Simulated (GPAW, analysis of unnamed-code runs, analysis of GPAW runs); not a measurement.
# Cd vacancy in CdTe: charge-transition level against experiment (GPAW)

How near does this set-up come to the measured charge-transition level? Subject: Cd vacancy in CdTe. Set-up: LDA, plane waves 500 eV, 32-site cell, LDA lattice, k: the single point 1/4 1/4 1/4 then 2x2x2 shifted, dielectric constants 7.1 and 10.2 (handbook). The model is a cell of 32 host atoms with 1 Cd taken out. The level is the Fermi energy at which two charge states have equal formation energy, after a correction for the images of the charge. A local or semilocal functional is the cheapest first rung.

Measured beforehand: (-1/-2) level above the valence-band top (the two values quoted disagree): 0.23 eV, by admittance spectroscopy (quoted in “First-principles calculation of band offsets, optical bowings, and defects in CdS, CdSe, CdTe, and their alloys”, 2000, Su-Huai Wei, S. B. Zhang, and Alex Zunger, quoting earlier work (1998)). The calculation is set beside it at the end.

Calculated with GPAW 26.7.0; GPAW plane-wave PAW DFT, LDA; relaxation of all atoms of a defect supercell.

### Step 1. Starting point

The cell holds 31 atoms: 15 Cd and 16 Te. Its edges and angles: a = 11.068 Å, b = 11.068 Å, c = 11.068 Å, α = 109.5°, β = 109.5°, γ = 109.5°. It derives from CdTe (space group F-43m). Nearest the centre at fractional (0.250, 0.500, 0.250): Te27 at 2.71 Å, Te21 at 2.73 Å, Te22 at 2.76 Å, Te18 at 2.76 Å, Cd10 at 4.42 Å, Cd3 at 4.43 Å, Cd8 at 4.44 Å, Cd4 at 4.46 Å. The cell carries charge −1.

The host's primitive cell comes from a first run (GPAW plane-wave PAW DFT, LDA; relaxation of cell and atoms of a defect-free cell): vectors of 4.519, 4.519 and 4.519 Å. That is 32.62 Å³ an atom, 4.1 % under the diffraction cell's volume. The supercell is built on it.

### Step 2. Relaxation, charge −1

Every later number rests on the structure around the defect, so the atoms are relaxed at the host's lattice first.

Input file run.py:

```python
import numpy as np
from ase.io import read, write
from ase.parallel import parprint, world
from gpaw import GPAW, PW
from ase.optimize import BFGS

atoms = read('POSCAR')
magmoms = np.zeros(len(atoms))
magmoms[[20, 21, 17, 26]] = 1 / 4
atoms.set_initial_magnetic_moments(magmoms)
calc = GPAW(mode=PW(500),
            xc='LDA',
            kpts=[[0.25, 0.25, 0.25]],
            charge=-1,
            occupations={'name': 'fermi-dirac', 'width': 0.01, 'fixmagmom': True},
            nbands=147,
            convergence={'density': 1e-05, 'forces': 0.001},
            maxiter=150,
            symmetry='off',
            txt='gpaw.txt')
atoms.calc = calc
opt = BFGS(atoms, trajectory='relax.traj', logfile='-')
done = opt.run(fmax=0.02, steps=80)
parprint('Converged:', done)
energy = atoms.get_potential_energy()
forces = atoms.get_forces()
parprint(f'Energy: {energy:.6f} eV, largest force {np.linalg.norm(forces, axis=1).max():.4f} eV/A')
calc.write('gs.gpw')
write('final.xyz', atoms)
parprint('Moments:', atoms.get_magnetic_moments().round(3))
for s in range(calc.get_number_of_spins()):
    parprint('Levels (eV), spin', s, calc.get_eigenvalues(kpt=0, spin=s)[-16:].round(3))
```

Input file POSCAR:

```
Cd Te
 1.0000000000000000
    -6.3903124363873216    6.3903124363873198   -6.3903124363873252
     6.3903124363873172    6.3903124363873198    6.3903124363873252
     6.3903124363873225   -6.3903124363873207   -6.3903124363873243
 Cd  Te 
  15  16
Direct
 -0.0086991220574399  0.0006364977385999 -0.0057006539555154
  0.0024863498055633  0.2501060568899791  0.7421259160933682
  0.0026182800213334  0.5024839983646433  0.4929927200849045
  0.0081757236983409  0.7513732408924271  0.2476589383187171
  0.2453680688717168  0.0017891077186390  0.7562873574339987
  0.2398187862785182  0.2483684160191151  0.4974360753048124
  0.2539555044581962  0.7597788132594724  0.0087135315626358
  0.4957742812783708 -0.0088736643085828  0.4902397548477477
  0.5044163021014902  0.2579775404311397  0.2478833029412624
  0.4928883927264042  0.5008738984632759  0.0034405905521142
  0.5010629042782243  0.7599684675336850  0.7549855393268686
  0.7463566547826315  0.0047213954112625  0.2562519681191257
  0.7524241921901013  0.2602674816498300  0.0064261069784399
  0.7421102676205862  0.4911884102502406  0.7488004113595569
  0.7491707516512721  0.7463986983204106  0.5070168012264381
  0.0026092594470812  0.0046482720864793  0.7442246308388438
  0.0098192601311379  0.2505443725322502  0.5040951335273420
  0.0071562829119530  0.5072341586634195  0.2607637433808835
  0.0061468518276045  0.7605781287700689  0.0030500724055649
  0.2547599087696726  0.0084677636627366  0.4986144705820512
  0.2600773972771224  0.2585430902935307  0.2544723887456594
  0.2547747945443567  0.4938396181713282  0.0007554190506417
  0.2469426261158175  0.7392957286980881  0.7446653322663698
  0.4978205094399031  0.0032958998980850  0.2425386461424919
  0.5038007767512210  0.2519112822753640  0.0103890904378063
  0.5005657125058133  0.5053539752383244  0.7596253464275390
  0.4962001281189293  0.7491043895716440  0.4900024892250233
  0.7545780120850187  0.0034394612043913 -0.0054809452000988
  0.7466345740571669  0.2443602739725531  0.7392421091455190
  0.7439410220410089  0.4979658365114944  0.4898007930979809
  0.7498451133825752  0.7440125413313472  0.2550633725675461
```

Command:

```
OMP_NUM_THREADS=1 mpirun -n 4 gpaw python run.py > stdout
```

The log of the run:

```text
__  _  _
 | _ |_)|_||  |
 |__||  | ||/\| - 26.7.0

Input parameters:
  mode=PW(ecut=500.0),
  charge=-1,
  convergence={'density': 1e-05, 'forces': 0.001},
  kpts=KPoints(kpts=array([[0.25, 0.25, 0.25]])),
  maxiter=150,
  nbands=147,
  occupations=Occupations(name='fermi-dirac', width=0.01, fixmagmom=True),
  symmetry=Symmetry(point_group=False, time_reversal=False),
  xc=XC(name='LDA')

Diagonalizing LCAO Hamiltonian
Converting LCAO to pw mode

                                     Te
                                  Cd

                                       Cd
                            Te
                          Cd
                              Te   Te
                                    Te
                     TCd             Cd
                  Cd             Cd
                        Cd Te             Te
                                        Cd
             Te             TeCdTe
                   Te
                                   Cd
                Cd       Te    Cd
                      Cd
                          Te   Te
                            Cd

Atoms  # Å, Bohr magnetons
|    | symbol |         x |         y |         z |    initial magnetic moments |
|----|--------|-----------|-----------|-----------|-----------------------------|
|  0 |     Cd |  0.023229 | -0.015094 |  0.096086 | ( 0.0000,  0.0000,  0.0000) |
|  1 |     Cd |  6.324784 | -3.128272 | -3.160049 | ( 0.0000,  0.0000,  0.0000) |
|  2 |     Cd |  6.344676 |  0.077384 |  0.043921 | ( 0.0000,  0.0000,  0.0000) |
|  3 |     Cd |  6.331882 |  3.271137 |  3.166646 | ( 0.0000,  0.0000,  0.0000) |
|  4 |     Cd |  3.276367 | -3.253501 | -6.389458 | ( 0.0000,  0.0000,  0.0000) |
|  5 |     Cd |  3.233407 | -0.059103 | -3.124137 | ( 0.0000,  0.0000,  0.0000) |
|  6 |     Cd |  3.288051 |  6.422397 |  3.176687 | ( 0.0000,  0.0000,  0.0000) |
|  7 |     Cd | -0.092073 | -0.021338 | -6.357643 | ( 0.0000,  0.0000,  0.0000) |
|  8 |     Cd |  0.009231 |  3.287883 | -3.158872 | ( 0.0000,  0.0000,  0.0000) |
|  9 |     Cd |  0.073016 |  6.328465 |  0.029043 | ( 0.0000,  0.0000,  0.0000) |
| 10 |     Cd |  6.479081 |  3.233791 | -3.170106 | ( 0.0000,  0.0000,  0.0000) |
| 11 |     Cd | -3.101751 |  3.162093 | -6.376811 | ( 0.0000,  0.0000,  0.0000) |
| 12 |     Cd | -3.103970 |  6.430351 | -3.186100 | ( 0.0000,  0.0000,  0.0000) |
| 13 |     Cd |  3.181600 |  3.096095 | -6.388538 | ( 0.0000,  0.0000,  0.0000) |
| 14 |     Cd |  3.222281 |  6.317160 | -3.257710 | ( 0.0000,  0.0000,  0.0000) |
| 15 |     Te |  4.768858 | -4.709450 | -4.742798 | ( 0.0000,  0.0000,  0.0000) |
| 16 |     Te |  4.759634 | -1.557520 | -1.683017 | ( 0.0000,  0.0000,  0.0000) |
| 17 |     Te |  4.862016 |  1.620754 |  1.529292 | ( 0.0000,  0.0000,  0.2500) |
| 18 |     Te |  4.840542 |  4.880121 |  4.801561 | ( 0.0000,  0.0000,  0.0000) |
| 19 |     Te |  1.612418 | -1.504195 | -4.760186 | ( 0.0000,  0.0000,  0.0000) |
| 20 |     Te |  1.616353 |  1.687989 | -1.635963 | ( 0.0000,  0.0000,  0.2500) |
| 21 |     Te |  1.532526 |  4.779053 |  1.522872 | ( 0.0000,  0.0000,  0.2500) |
| 22 |     Te |  7.904934 |  1.543727 | -1.612354 | ( 0.0000,  0.0000,  0.0000) |
| 23 |     Te | -1.610269 |  1.652393 | -4.710064 | ( 0.0000,  0.0000,  0.0000) |
| 24 |     Te | -1.543263 |  4.762847 | -1.676042 | ( 0.0000,  0.0000,  0.0000) |
| 25 |     Te |  4.884842 |  1.573898 | -4.823645 | ( 0.0000,  0.0000,  0.0000) |
| 26 |     Te |  4.747406 |  4.826616 | -1.515132 | ( 0.0000,  0.0000,  0.2500) |
| 27 |     Te | -4.835035 |  4.878993 | -4.764985 | ( 0.0000,  0.0000,  0.0000) |
| 28 |     Te |  1.514298 |  1.608779 | -7.933678 | ( 0.0000,  0.0000,  0.0000) |
| 29 |     Te |  1.558122 |  4.806193 | -4.701838 | ( 0.0000,  0.0000,  0.0000) |
| 30 |     Te |  1.592663 |  7.916283 | -1.667207 | ( 0.0000,  0.0000,  0.0000) |

Unit cell  # Å
| periodic |         x |         y |         z |   lengths |     angles |
|----------|-----------|-----------|-----------|-----------|------------|
|      yes | -6.390312 |  6.390312 | -6.390312 | 11.068346 | 109.471221 |
|      yes |  6.390312 |  6.390312 |  6.390312 | 11.068346 | 109.471221 |
|      yes |  6.390312 | -6.390312 | -6.390312 | 11.068346 | 109.471221 |

Number of symmetries: 1
Symmetry operations  # r_c * U_cc + t_c -> r_c
|   | kind |            matrix            |
|---|------|------------------------------|
| 0 |  E   |  1, 0, 0,  0, 1, 0,  0, 0, 1 |

BZ-sampling:
  Number of BZ points: 1
  Number of IBZ points: 1

K-points  # in reciprocal-cell coordinates
|   |                                coordinates |     weight |
|---|--------------------------------------------|------------|
| 0 | (  0.25000000,   0.25000000,   0.25000000) | 1.00000000 |

Plane wave coefficients: 26548
Cutoff: 500.0 eV

Spin-components: 2 (collinear spins)
Bands:           147
Projectors:      170
Spin-degeneracy: 1
Datatype:        complex128

Density:
  Valence electrons: 276.0
  Components: 2
  Grid points: [60 60 60]
  Charge: -1.0  # |e|

Potential:
  Grid points: [60 60 60]

species:
  Cd:
    name:    Cadmium
    Z:       48.0
    valence: 12
    core:    36
    charge:  0.0  # [|e|]
    compensation charges:
      type: gauss
      rc: 0.38  # [Å]
      lmax: 2
    cutoffs:
      filter: 2.12  # [Å]
      core: 2.62  # [Å]
    projectors
    | kind |    occ | energy [eV] | rcut [Å] |
    |------|--------|-------------|----------|
    |   5s |  2.000 |      -5.950 |    1.191 |
    |   5p |  0.000 |      -1.328 |    1.228 |
    |   4d | 10.000 |     -11.904 |    1.164 |
    |    s |        |      21.261 |    1.191 |
    |    p |        |      25.883 |    1.228 |
    |    d |        |      15.307 |    1.164 |

    Using partial waves for Cd as LCAO basis

  Te:
    name:    Tellurium
    Z:       52.0
    valence: 6
    core:    46
    charge:  0.0  # [|e|]
    compensation charges:
      type: gauss
      rc: 0.36  # [Å]
      lmax: 2
    cutoffs:
      filter: 2.09  # [Å]
      core: 3.17  # [Å]
    projectors
    | kind |    occ | energy [eV] | rcut [Å] |
    |------|--------|-------------|----------|
    |   5s |  2.000 |     -15.337 |    1.180 |
    |   5p |  4.000 |      -6.113 |    1.196 |
    |    s |        |      11.875 |    1.180 |
    |    p |        |      21.098 |    1.196 |
    |    d |        |       0.000 |    1.238 |

    Using partial waves for Te as LCAO basis

Reference energy: -5234739.438070  # eV

eigensolver:
  PPCG
  Converge bands: occupied
  niter=2

density mixing:
  MSR1-Mixer
  Pratt-step length: 0.05
  Maximum mixing coefficient: 0.75
  Old densities: 10
[...]
|iter:   3| |  -92.612935c| -6.11 | -3.76 |      |  +0.9999|
|iter:   4| |  -92.612928c| -6.37 | -4.04 |      |  +1.0000|
|iter:   5| |  -92.612922c| -7.36 | -4.26 |      |  +1.0000|
[...]
|iter:   7| |  -92.612924c| -7.69c| -4.49 |      |  +1.0000|
|iter:   8| |  -92.612925c| -7.97c| -4.67 |      |  +1.0000|
|iter:   9| |  -92.612924c| -8.37c| -4.97 |      |  +1.0000|
|iter:  10| |  -92.612924c| -8.69c| -4.99 |      |  +1.0000|
|iter:  11| |  -92.612924c| -9.06c| -5.51c|-1.98 |  +1.0000|
|iter:  12| |  -92.612925c| -9.33c| -5.76c|-3.80c|  +1.0000|

Converged in 12 steps
SCF loop duration: 65.316 s (5.443 s/step)
Energy contributions relative to reference atoms: (reference = -5234739.438070)

Energy contributions:
  Kinetic:         293.631255
  Coulomb:        -257.093080
  Zero:              3.412050
  External:          0.000000
  Xc:             -132.553680
  Entropy:          -0.018940
  Spinorbit:         0.000000
  ----------------------------
  Free energy:     -92.622394
  Extrapolated:    -92.612925

dipole moment: (-153.170663, -150.700262, -60.297482)  # |e|*Ang

Total magnetic moment: (0.000000, 0.000000, 1.000000)

Local magnetic moments
|        x |        y |        z |
|----------|----------|----------|
[...]
Fermi levels: 4.521, 3.416
Eigenvalues  # (at kpt = [0.250, 0.250, 0.250])
| band index |      eig [eV] | occ [0-1] |      eig [eV] | occ [0-1] |
|------------|---------------|-----------|---------------|-----------|
[...]
|        ... |               |           |               |           |
[...]
Gap: 2.105 eV
Transition (v -> c):
  (s=1, k=0, n=138, [0.25, 0.25, 0.25]) -> (s=0, k=0, n=139, [0.25, 0.25, 0.25])
No difference between direct/indirect transitions

Forces  # eV/Ang
|        x |        y |        z |
|----------|----------|----------|
[...]
Te
                                 Cd

                                       Cd
                             Te
                          Cd
                              Te  Te
                                    Te
                     TCd             Cd
                  Cd       Te    Cd       Te
                                       Cd
                        Cd      Te
             Te             TCd
                   Te             Te
                                    Cd
                Cd       Te    Cd

                     Cd   Te   Te
                            Cd

Atoms  # Å, Bohr magnetons
|    | symbol |         x |         y |         z |    initial magnetic moments |
|----|--------|-----------|-----------|-----------|-----------------------------|
[...]
|  7 |     Cd | -0.069373 | -0.049814 | -6.459008 | ( 0.0000,  0.0000,  0.0048) |
|  8 |     Cd |  0.062143 |  3.137389 | -3.133871 | ( 0.0000,  0.0000,  0.0047) |
|  9 |     Cd |  0.076676 |  6.334205 |  0.081629 | ( 0.0000,  0.0000,  0.0048) |
| 10 |     Cd |  6.346667 |  3.297763 | -3.126557 | ( 0.0000,  0.0000,  0.0043) |
| 11 |     Cd | -3.196032 |  3.200317 | -6.385334 | ( 0.0000,  0.0000,  0.0020) |
| 12 |     Cd | -3.105605 |  6.475784 | -3.243201 | ( 0.0000,  0.0000,  0.0045) |
| 13 |     Cd |  3.202837 |  3.193564 | -6.384636 | ( 0.0000,  0.0000,  0.0022) |
| 14 |     Cd |  3.286293 |  6.334272 | -3.140253 | ( 0.0000,  0.0000,  0.0045) |
[...]
| 23 |     Te | -1.591870 |  1.592733 | -4.775015 | ( 0.0000,  0.0000,  0.0148) |
| 24 |     Te | -1.575742 |  4.812637 | -1.596317 | ( 0.0000,  0.0000,  0.0136) |
| 25 |     Te |  4.820629 |  1.604519 | -4.770425 | ( 0.0000,  0.0000,  0.0142) |
| 26 |     Te |  4.638008 |  4.645115 | -1.438520 | ( 0.0000,  0.0000,  0.0627) |
| 27 |     Te | -4.783145 |  4.828474 | -4.778743 | ( 0.0000,  0.0000,  0.0129) |
| 28 |     Te |  1.587330 |  1.600228 | -7.995119 | ( 0.0000,  0.0000,  0.0137) |
| 29 |     Te |  1.597966 |  4.807190 | -4.777853 | ( 0.0000,  0.0000,  0.0138) |
| 30 |     Te |  1.603045 |  7.974702 | -1.604933 | ( 0.0000,  0.0000,  0.0140) |

Unit cell  # Å
| periodic |         x |         y |         z |   lengths |     angles |
|----------|-----------|-----------|-----------|-----------|------------|
|      yes | -6.390312 |  6.390312 | -6.390312 | 11.068346 | 109.471221 |
|      yes |  6.390312 |  6.390312 |  6.390312 | 11.068346 | 109.471221 |
|      yes |  6.390312 | -6.390312 | -6.390312 | 11.068346 | 109.471221 |

Initialization done in: 1.869 s

convergence criteria:
- Maximum integral of absolute [dens]ity change: 1e-05 electrons / valence electron
- Maximum change in the atomic [forces] across last 2 cycles: 0.001 eV/Ang OR
Maximum error relative to the maximum force is below inf
- Maximum [total energy] change in last 3 cyles: 0.0005 eV / valence electron
- Maximum integral of absolute [eigenst]ate change: 4e-08 eV^2 / valence electron
maximum number of iterations: 150

SCF iterations
|iter     | |      energy | eigst |  dens |force |  magmom |
|---------|-|-------------|-------|-------|------|---------|
|iter:   1| |  -92.613059c| -5.00 |       |      |  +1.0000|
|iter:   2| |  -92.613055c| -6.65 | -3.88 |      |  +1.0000|
|iter:   3| |  -92.613039c| -6.80 | -3.98 |      |  +1.0000|
|iter:   4| |  -92.613037c| -6.80 | -4.16 |      |  +1.0000|
|iter:   5| |  -92.613032c| -7.53c| -4.48 |      |  +1.0000|
|iter:   6| |  -92.613035c| -7.58c| -4.28 |      |  +1.0000|
|iter:   7| |  -92.613036c| -7.92c| -4.78 |      |  +1.0000|
|iter:   8| |  -92.613035c| -8.18c| -4.88 |      |  +1.0000|
|iter:   9| |  -92.613035c| -8.66c| -5.11c|-2.12 |  +1.0000|
|iter:  10| |  -92.613035c| -8.95c| -5.40c|-3.15c|  +1.0000|

Converged in 10 steps
SCF loop duration: 53.870 s (5.387 s/step)
Energy contributions relative to reference atoms: (reference = -5234739.438070)

Energy contributions:
  Kinetic:         293.633384
  Coulomb:        -257.095014
  Zero:              3.412047
  External:          0.000000
  Xc:             -132.553982
  Entropy:          -0.018939
  Spinorbit:         0.000000
  ----------------------------
  Free energy:     -92.622504
  Extrapolated:    -92.613035

dipole moment: (-153.118137, -150.701472, -60.253987)  # |e|*Ang

Total magnetic moment: (0.000000, 0.000000, 0.999999)

Local magnetic moments
|        x |        y |        z |
|----------|----------|----------|
[...]
Fermi levels: 4.521, 3.416
Eigenvalues  # (at kpt = [0.250, 0.250, 0.250])
| band index |      eig [eV] | occ [0-1] |      eig [eV] | occ [0-1] |
|------------|---------------|-----------|---------------|-----------|
[...]
|        ... |               |           |               |           |
[...]
|        139 |         5.516 |     0.000 |         5.530 |     0.000 |
|        140 |         5.519 |     0.000 |         5.533 |     0.000 |
|        141 |         5.521 |     0.000 |         5.535 |     0.000 |
|        142 |         5.739 |     0.000 |         5.756 |     0.000 |
|        143 |         6.245 |     0.000 |         6.261 |     0.000 |
|        144 |         6.256 |     0.000 |         6.272 |     0.000 |
|        145 |         6.423 |     0.000 |         6.435 |     0.000 |
|        146 |         6.425 |     0.000 |         6.437 |     0.000 |

Gap: 2.105 eV
Transition (v -> c):
  (s=1, k=0, n=138, [0.25, 0.25, 0.25]) -> (s=0, k=0, n=139, [0.25, 0.25, 0.25])
No difference between direct/indirect transitions

Forces  # eV/Ang
|        x |        y |        z |
|----------|----------|----------|
[...]
|  0.00086 | -0.00067 | -0.00114 |  # Te  23
| -0.00349 |  0.00911 | -0.00350 |  # Te  24
|  0.00359 | -0.00247 | -0.00258 |  # Te  25
|  0.01197 | -0.00329 | -0.00993 |  # Te  26
| -0.01020 |  0.00067 |  0.00642 |  # Te  27
| -0.00109 |  0.00053 |  0.00554 |  # Te  28
|  0.00292 |  0.00925 |  0.00478 |  # Te  29
| -0.01034 |  0.00656 |  0.00383 |  # Te  30

# Writing to gs.gpw (mode='')
```

The job ended after 31 min (4 MPI ranks of Arm Neoverse V2, shared host; peak memory 2.4 GiB).

(Continued in part 2 of 4.)

[Logs are printed without paths, hosts, clocks, repeated set-up lines and the standing remarks that a program may print on its own settings, such as how far it seeks lower states.]

[Hosts, paths, dates, database ids (printed as entryN), source tags and the programs' standing remarks are cut or masked in the printed files.]

[For some hosts the program warned that the k-mesh of the response run may be too coarse for force constants and the static dielectric constant; such warnings are not shown here.]
